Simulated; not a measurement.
The cell is built from the wurtzite type as a first guess.

Below is the log of a run of the program.

```
Engine: dft
Pseudopotentials: kind: paw
Pseudopotential: Li, paw, valence charge 3, recommended cutoff 420 eV (normal)
Pseudopotential: Br, paw, valence charge 7, recommended cutoff 420 eV (normal)
Functional definition: PBE
  parameter kappa = 0.804
  parameter beta = 0.06672455060314922
  exchange = pbe_x(kappa = kappa, mu = beta*pi^2/3)
  correlation = pbe_c(beta = beta)
Crystal: 4 atoms, lattice volume = 91.504 Å³
Basis set: ecut = 420 eV, 1785 PW (Γ), exchange–correlation on 54×54×90 points (8 copies of the dense FFT grid, shifted against one another)
Bands: 14, of which v1, the nominal top of the filled ones, is band 10 counted from 1 (9 counted from 0)
Symmetry: 12 space group operations
Space group: P63mc (ITA 186), of the structure as read, at distance tolerance 4.5e-5 Å
k-points: 42 of 500 (time reversal used)
Non-local potential: Li, projectors of the file, l = 0: 3, l = 1: 2, l = 2: 1
Non-local potential: Br, projectors of the file, l = 0: 2, l = 1: 2, l = 2: 2
PAW form: soft (Blöchl's): semilocal exchange-correlation on the pseudo side does not see the compensation charge
PAW one-centre angular grid: Li, 110 points (default); XC on 64 Gauss nodes
PAW one-centre angular grid: Br, 110 points (default); XC on 64 Gauss nodes
Initial density: superposition of atomic densities (neutral atoms: chi_scale 0, normalization atom), corrected by the library's trained network
Initial wavefunctions: pseudopotential atomic-orbital guess
Functional: x = pbe(κ = 0.804, μ = 0.2195149727645171), c = pbe(β = 0.06672455060314922)
SCF iter   1: F=—  HF=-5981.945578 eV  |F-HF|=—  |Δ(HF+E_count)|=         —  Δρ=3.83e-4  dr2=1.75e-4  ethr=1.77e-3  ⟨swp⟩=7.2  Hψ=3716  notcnv=0
preconditioner: auto → Resta (q_TF=auto, 2.117 Å⁻¹)  ε∞=2.7  [insulator: Δε(μ)=5.264 eV  Ē_g=11.922 eV  σ=0.050 eV  W_gap=1.00  n_scr=22 (ndim 8)  ℏωp=15.5 eV  f_vac=0.024  D(μ)=0.00/eV (n_scr^D=0)  ε∞_Penn≈2.7]
SCF iter   2: F=—  HF=-5981.944997 eV  |F-HF|=—  |Δ(HF+E_count)|=   5.81e-4  Δρ=2.45e-4  dr2=7.10e-5  ethr=8.77e-7  ⟨swp⟩=3.5  Hψ=1654  notcnv=0
SCF iter   3: F=—  HF=-5981.944962 eV  |F-HF|=—  |Δ(HF+E_count)|=   3.55e-5  Δρ=1.48e-4  dr2=2.36e-5  ethr=3.55e-7  ⟨swp⟩=2.0  Hψ=880  notcnv=0
SCF iter   4: F=—  HF=-5981.944966 eV  |F-HF|=—  |Δ(HF+E_count)|=   4.17e-6  Δρ=4.68e-5  dr2=2.57e-6  ethr=1.18e-7  ⟨swp⟩=2.0  Hψ=924  notcnv=0
SCF iter   5: F=—  HF=-5981.944966 eV  |F-HF|=—  |Δ(HF+E_count)|=   3.97e-7  Δρ=2.32e-5  dr2=7.43e-7  ethr=1.28e-8  ⟨swp⟩=2.3  Hψ=731  notcnv=0
SCF iter   6: F=-5981.944966 eV  HF=-5981.944966 eV  |F-HF|=1.77e-8  |Δ(HF+E_count)|=   2.08e-7  Δρ=4.17e-6  dr2=2.54e-8  ethr=5.00e-10  ⟨swp⟩=3.0  Hψ=2369  notcnv=0
SCF 1 converged in 6 iterations: F = -5981.944966 eV  dr2 = 2.54e-8
  greatest PAW one-centre occupation: 1.000 electrons in one spin orbital (limit 2), on the Li atom at site 1 (counted from 0), in its partial waves of l = 0
relax step   1: F+E_penalty+E_count = -5981.94496620 eV  Δ(F+E_penalty+E_count) = +0.000e0 eV  max|allowed force component| = 6.837e-3 eV/Å  Δτ_max = 0.0000 Å  P = +2.842 GPa  Ω = 91.504 Å³  (6 SCF iters, dr2 threshold 1.00e-7 eV, accepted)
Crystal: 4 atoms, lattice volume = 98.788 Å³
Basis set: ecut = 420 eV, 1943 PW (Γ), exchange–correlation on 54×54×90 points (8 copies of the dense FFT grid, shifted against one another)
Initial density: handed on by an earlier stage of this run
Initial wavefunctions: those handed on with the density
iter 1 solved again at ethr=3.21e-5 eV; its pass at ethr=3.10e-3 eV (dr2=6.42e-3 eV) is discarded
SCF iter   1: F=—  HF=-5982.026944 eV  |F-HF|=—  |Δ(HF+E_count)|=         —  Δρ=1.88e-3  dr2=6.48e-3  ethr=3.21e-5  ⟨swp⟩=1.8  Hψ=4465  notcnv=0
preconditioner: auto → Resta (q_TF=auto, 2.091 Å⁻¹)  ε∞=2.6  [insulator: Δε(μ)=5.077 eV  Ē_g=11.699 eV  σ=0.050 eV  W_gap=1.00  n_scr=22 (ndim 8)  ℏωp=14.9 eV  f_vac=0.045  D(μ)=0.00/eV (n_scr^D=0)  ε∞_Penn≈2.6]
SCF iter   2: F=—  HF=-5982.025295 eV  |F-HF|=—  |Δ(HF+E_count)|=   1.65e-3  Δρ=1.09e-3  dr2=2.42e-3  ethr=3.21e-5  ⟨swp⟩=1.0  Hψ=589  notcnv=0
SCF iter   3: F=—  HF=-5982.024983 eV  |F-HF|=—  |Δ(HF+E_count)|=   3.12e-4  Δρ=1.71e-4  dr2=4.48e-5  ethr=1.21e-5  ⟨swp⟩=2.1  Hψ=940  notcnv=0
SCF iter   4: F=—  HF=-5982.025000 eV  |F-HF|=—  |Δ(HF+E_count)|=   1.73e-5  Δρ=5.72e-5  dr2=3.54e-6  ethr=2.24e-7  ⟨swp⟩=2.8  Hψ=1083  notcnv=0
SCF iter   5: F=-5982.025012 eV  HF=-5982.025011 eV  |F-HF|=3.24e-7  |Δ(HF+E_count)|=   1.16e-5  Δρ=7.96e-6  dr2=6.89e-8  ethr=2.00e-9  ⟨swp⟩=5.0  Hψ=2282  notcnv=0
SCF 2 converged in 5 iterations: F = -5982.025012 eV  dr2 = 6.89e-8
relax step   2: F+E_penalty+E_count = -5982.02501178 eV  Δ(F+E_penalty+E_count) = -8.005e-2 eV  max|allowed force component| = 5.341e-3 eV/Å  Δτ_max = 0.0034 Å  P = +0.807 GPa  Ω = 98.788 Å³  energy of the carried Pulay correction = -3.414e-4 eV  (5 SCF iters, dr2 threshold 4.00e-7 eV, accepted)
Crystal: 4 atoms, lattice volume = 102.019 Å³
Basis set: ecut = 420 eV, 1985 PW (Γ), exchange–correlation on 54×54×90 points (8 copies of the dense FFT grid, shifted against one another)
iter 1 solved again at ethr=5.77e-6 eV; its pass at ethr=3.10e-3 eV (dr2=1.15e-3 eV) is discarded
SCF iter   1: F=—  HF=-5982.034675 eV  |F-HF|=—  |Δ(HF+E_count)|=         —  Δρ=8.08e-4  dr2=1.17e-3  ethr=5.77e-6  ⟨swp⟩=2.3  Hψ=4396  notcnv=0
preconditioner: auto → Resta (q_TF=auto, 2.079 Å⁻¹)  ε∞=2.6  [insulator: Δε(μ)=4.959 eV  Ē_g=11.577 eV  σ=0.050 eV  W_gap=1.00  n_scr=22 (ndim 8)  ℏωp=14.7 eV  f_vac=0.042  D(μ)=0.00/eV (n_scr^D=0)  ε∞_Penn≈2.6]
SCF iter   2: F=—  HF=-5982.034407 eV  |F-HF|=—  |Δ(HF+E_count)|=   2.68e-4  Δρ=4.56e-4  dr2=4.21e-4  ethr=5.77e-6  ⟨swp⟩=1.0  Hψ=588  notcnv=0
SCF iter   3: F=—  HF=-5982.034365 eV  |F-HF|=—  |Δ(HF+E_count)|=   4.14e-5  Δρ=8.25e-5  dr2=1.22e-5  ethr=2.11e-6  ⟨swp⟩=2.7  Hψ=854  notcnv=0
SCF iter   4: F=—  HF=-5982.034310 eV  |F-HF|=—  |Δ(HF+E_count)|=   5.54e-5  Δρ=2.68e-5  dr2=7.71e-7  ethr=6.11e-8  ⟨swp⟩=2.8  Hψ=1084  notcnv=0
SCF iter   5: F=-5982.034312 eV  HF=-5982.034312 eV  |F-HF|=8.43e-8  |Δ(HF+E_count)|=   2.42e-6  Δρ=3.74e-6  dr2=2.01e-8  ethr=2.00e-9  ⟨swp⟩=4.9  Hψ=2094  notcnv=0
SCF 3 converged in 5 iterations: F = -5982.034312 eV  dr2 = 2.01e-8
relax step   3: F+E_penalty+E_count = -5982.03431234 eV  Δ(F+E_penalty+E_count) = -9.301e-3 eV  max|allowed force component| = 1.916e-3 eV/Å  Δτ_max = 0.0041 Å  P = +0.122 GPa  Ω = 102.019 Å³  energy of the carried Pulay correction = -4.847e-4 eV  (5 SCF iters, dr2 threshold 4.00e-7 eV, accepted)
Crystal: 4 atoms, lattice volume = 102.633 Å³
iter 1 solved again at ethr=4.58e-7 eV; its pass at ethr=3.10e-3 eV (dr2=9.16e-5 eV) is discarded
SCF iter   1: F=—  HF=-5982.034685 eV  |F-HF|=—  |Δ(HF+E_count)|=         —  Δρ=2.81e-4  dr2=6.41e-5  ethr=4.58e-7  ⟨swp⟩=3.0  Hψ=4234  notcnv=0
preconditioner: auto → Resta (q_TF=auto, 2.077 Å⁻¹)  ε∞=2.6  [insulator: Δε(μ)=4.916 eV  Ē_g=11.546 eV  σ=0.050 eV  W_gap=1.00  n_scr=22 (ndim 8)  ℏωp=14.7 eV  f_vac=0.039  D(μ)=0.00/eV (n_scr^D=0)  ε∞_Penn≈2.6]
SCF iter   2: F=—  HF=-5982.034614 eV  |F-HF|=—  |Δ(HF+E_count)|=   7.05e-5  Δρ=1.55e-4  dr2=2.25e-5  ethr=3.20e-7  ⟨swp⟩=1.0  Hψ=588  notcnv=0
SCF iter   3: F=—  HF=-5982.034619 eV  |F-HF|=—  |Δ(HF+E_count)|=   5.07e-6  Δρ=1.60e-5  dr2=4.04e-7  ethr=1.12e-7  ⟨swp⟩=2.8  Hψ=878  notcnv=0
SCF iter   4: F=-5982.034620 eV  HF=-5982.034620 eV  |F-HF|=7.87e-8  |Δ(HF+E_count)|=   7.01e-7  Δρ=4.32e-6  dr2=2.92e-8  ethr=2.69e-10  ⟨swp⟩=5.0  Hψ=2342  notcnv=0
SCF 4 converged in 4 iterations: F = -5982.034620 eV  dr2 = 2.92e-8
relax step   4: F+E_penalty+E_count = -5982.03462009 eV  Δ(F+E_penalty+E_count) = -3.078e-4 eV  max|allowed force component| = 2.123e-4 eV/Å  Δτ_max = 0.0039 Å  P = +0.003 GPa  Ω = 102.633 Å³  energy of the carried Pulay correction = -5.113e-4 eV  (4 SCF iters, dr2 threshold 5.37e-8 eV, accepted)
Basis set: ecut = 420 eV, 1985 PW (Γ), exchange–correlation on 60×60×96 points (8 copies of the dense FFT grid, shifted against one another)
Initial wavefunctions: pseudopotential atomic-orbital guess (no wavefunctions were taken with the density)
iter 1 solved again at ethr=4.37e-7 eV; its pass at ethr=3.10e-3 eV (dr2=8.74e-5 eV) is discarded
SCF iter   1: F=—  HF=-5982.033272 eV  |F-HF|=—  |Δ(HF+E_count)|=         —  Δρ=1.76e-4  dr2=9.70e-7  ethr=4.37e-7  ⟨swp⟩=3.1  Hψ=5226  notcnv=0
preconditioner: auto → Resta (q_TF=auto, 2.077 Å⁻¹)  ε∞=2.6  [insulator: Δε(μ)=4.914 eV  Ē_g=11.544 eV  σ=0.050 eV  W_gap=1.00  n_scr=22 (ndim 8)  ℏωp=14.7 eV  f_vac=0.039  D(μ)=0.00/eV (n_scr^D=0)  ε∞_Penn≈2.6]
SCF iter   2: F=—  HF=-5982.034537 eV  |F-HF|=—  |Δ(HF+E_count)|=   1.26e-3  Δρ=8.85e-5  dr2=2.58e-7  ethr=4.85e-9  ⟨swp⟩=2.0  Hψ=1008  notcnv=0
SCF iter   3: F=—  HF=-5982.034939 eV  |F-HF|=—  |Δ(HF+E_count)|=   4.02e-4  Δρ=6.70e-6  dr2=8.62e-9  ethr=1.29e-9  ⟨swp⟩=2.0  Hψ=1008  notcnv=0
SCF iter   4: F=—  HF=-5982.034940 eV  |F-HF|=—  |Δ(HF+E_count)|=   1.75e-6  Δρ=9.11e-7  dr2=1.21e-9  ethr=4.31e-11  ⟨swp⟩=2.0  Hψ=988  notcnv=0
SCF iter   5: F=—  HF=-5982.034940 eV  |F-HF|=—  |Δ(HF+E_count)|=   6.26e-9  Δρ=2.58e-7  dr2=1.60e-10  ethr=6.05e-12  ⟨swp⟩=2.2  Hψ=861  notcnv=0
SCF iter   6: F=-5982.034940 eV  HF=-5982.034940 eV  |F-HF|=1.82e-11  |Δ(HF+E_count)|=  4.16e-10  Δρ=6.95e-8  dr2=4.99e-12  ethr=1.00e-12  ⟨swp⟩=5.0  Hψ=2228  notcnv=0
SCF 5 converged in 6 iterations: F = -5982.034940 eV  dr2 = 4.99e-12
relax step   5: F+E_penalty+E_count = -5982.03494042 eV  Δ(F+E_penalty+E_count) = -3.203e-4 eV  max|allowed force component| = 2.080e-4 eV/Å  Δτ_max = 0.0000 Å  P = -0.001 GPa  Ω = 102.633 Å³  stress off target by 3.75e-3 GPa  SCF on the basis re-selected at this cell (its energy is not comparable with the rows above)  (6 SCF iters)
basis re-selected at this cell: Δ(F+E_penalty+E_count) = -3.203e-4 eV, ΔP = -0.004 GPa vs the last step (what re-selecting the basis moved, of the pressure what is left beyond the Pulay correction that the steps carried, after the strain that the cell walked since its last selection, with what the two solves' SCF thresholds leave and, on support functions, any second-order correction that the steps lacked; it is no measure of the basis error at this ecutwfc). The dense FFT grid was sized anew with the basis: this SCF ran on 30×30×48 points, the steps before it on 27×27×45, so part of this shift can come from that change (see relax.cell in the input reference). This SCF's stress stands 3.75e-3 GPa from its target on what of the cell is left free (relax.cell.stress_tol is 5.00e-2 GPa) and its largest allowed force component is 2.08e-4 eV/Å (relax.f_tol is 5.00e-3 eV/Å): within both
SCF converged after 6 iterations
Free energy (F): -5982.034940 eV
Harris-Foulkes:  -5982.034940 eV  (|F-HF|=1.82e-11)
Internal energy: -5982.034940 eV  (E = F + TS)
E sigma→0 (E₀):  -5982.034940 eV
Fermi energy:    2.573929 eV
--- Per-component energies (eV) ---
  E_band       = -235.623994
  E_kinetic    = 311.254996
  E_local      = -764.149054  (includes V_loc(G=0)·N_el)
  E_nonlocal   = 74.263635
  E_hartree    = 213.892229
  E_xc         = -551.629556
  E_vxc        = -236.160074  (∫ρ·V_xc dr)
  E_paw        = -4535.239941  (= ΣΔE_a)
  E_vpaw       = -48.618015  (= ΣTr[D̂ρ^β])
  E_aug_tail   = 0.000020  (compensation charges beyond the density's cutoff)
  E_ewald      = -730.427270
  E_smearing   = -0.000000  (= −TS)
  E_closure    = -0.000000  (closes the sum)
  Σ components = -5982.034940   (vs F -5982.034940, Δ=0.00e0)
--- Forces (eV/Å), atoms counted from 1 ---
  atom   1  Li     0.00000000     0.00000000     0.00020945
  atom   2  Li    -0.00000000    -0.00000000     0.00020945
  atom   3  Br    -0.00000000     0.00000000    -0.00020653
  atom   4  Br     0.00000000     0.00000000    -0.00020653
  max |Σ_I F_I| component: 5.84e-6 eV/Å
--- Stress (GPa, compression-positive) ---
        0.001040       0.000000       0.000000
        0.000000       0.001040      -0.000000
        0.000000      -0.000000      -0.003755
  P = ⅓ Tr σ = -0.0006 GPa (-0.006 kbar)
--- Relaxed structure (4 steps of the walk, 4 accepted, 1 SCFs on fresh bases) ---
  F+E_penalty+E_count = -5982.03494042 eV   max|allowed force component| = 2.080e-4 eV/Å   (the final SCF, on the basis selected at the relaxed cell)
  cell:  # Å, volume = 102.6327 Å³
    - [4.191983561607934, -3.012474847417444e-11, -1.1070879103561927e-17]
    - [-2.0959917807778785, 3.630364256614303, 7.963208253524645e-18]
    - [-1.8045532938745665e-17, 4.569453698073605e-18, 6.743974011867978]
  atoms:
    - { symbol: Li, position: [0.33333333333333337, 0.6666666666666666, -0.0017479380944521478] }
    - { symbol: Li, position: [0.6666666666666669, 0.3333333333333333, 0.49825206190554777] }
    - { symbol: Br, position: [0.33333333333333337, 0.6666666666666666, 0.3777479380944521] }
    - { symbol: Br, position: [0.6666666666666669, 0.3333333333333333, 0.8777479380944521] }
```

The cell and starting positions:

```
CELL_PARAMETERS angstrom
4.01704 0.00000 0.00000
-2.00852 3.47886 0.00000
0.00000 0.00000 6.54778
ATOMIC_POSITIONS crystal
Li 0.33333 0.66667 0.00000
Li 0.66667 0.33333 0.50000
Br 0.33333 0.66667 0.37600
Br 0.66667 0.33333 0.87600
```

Parts of the input that the log doesn't repeat:

```yaml
output:
  forces: true
  stress: true
```

**Question.** Write the input that produced this log.

**Answer.** 
```yaml
crystal:
  lattice:
    - [4.0170443901, 0.0, 0.0]
    - [-2.008522195, 3.4788624899, 0.0]
    - [0.0, 0.0, 6.5477823558]
  atoms:
    - { symbol: Li, position: [0.3333333333, 0.6666666667, 0.0] }
    - { symbol: Li, position: [0.6666666667, 0.3333333333, 0.5] }
    - { symbol: Br, position: [0.3333333333, 0.6666666667, 0.376] }
    - { symbol: Br, position: [0.6666666667, 0.3333333333, 0.876] }
kpoints:
  mp_grid: { grid: [10, 10, 5] }
scf:
  occupations: { method: fermi_dirac, width: 0.05 }
hamiltonian:
  xc: pbe
  pseudopotentials: { kind: paw }
output:
  forces: true
  stress: true
relax:
  f_tol: 0.005
  max_steps: 80
  cell: {}
```
This is the input that was run; digits and keys that the log doesn't show could differ in an equivalent one.

Time and hardware: the run behind this (4 atoms in its input) took 28 s of wall time on one thread (processor not recorded). The program was a development build.
